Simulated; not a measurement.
## Relaxing manganese (simple cubic)

Method: DFT, LDA (PW92), plane waves (420 eV) with PAW, scalar-relativistic. The PAW files were generated under PBE, with cores re-solved for the functional.

k-point mesh 13×13×13, Fermi-Dirac smearing 0.1 eV, no spin polarisation. Cell and atoms relax.

Starting structure:

```cif
data_structure
_symmetry_space_group_name_H-M 'P 1'
_symmetry_Int_Tables_number 1
_cell_length_a 2.3325
_cell_length_b 2.3325
_cell_length_c 2.3325
_cell_angle_alpha 90.000
_cell_angle_beta 90.000
_cell_angle_gamma 90.000
_cell_volume 12.69
loop_
_atom_site_label
_atom_site_type_symbol
_atom_site_fract_x
_atom_site_fract_y
_atom_site_fract_z
_atom_site_occupancy
Mn1 Mn 0.00000 0.00000 0.00000 1
```

Problem. What cell does the relaxation end in?

Solution. Pm-3m with a = 2.230 Å; 11.09 Å³ per atom against 12.69 at the start (-12.6 %).

Problem. How much energy does the relaxation gain?

Solution. 144.0 meV per atom.

Path of the relaxation (the plane waves are chosen anew near the end, which can shift the energy a little):

```tsv
step	E − E(final) (meV/atom)	V (Å³/atom)	P (GPa)	max force (eV/Å)
0	143.96	12.689	-25.49	0.000
1	19.14	11.630	-10.90	0.000
2	0.94	10.948	3.25	0.000
3	-0.37	11.097	-0.26	0.000
4	-0.39	11.086	-0.01	0.000
5	0.00	11.086	-0.04	0.000
```

Spin polarisation is off here; a magnetic state may lie lower.

Timing: the run behind this needed 2.2 s of wall time on 2 threads of Arm Neoverse V2. The command was `dft run input.yaml --threads 2 --pin off --max-ram 5120MiB --backend cpu --events-out ev --progress --plain --runs-dir out`. The host was shared with other jobs. The program was a development build.
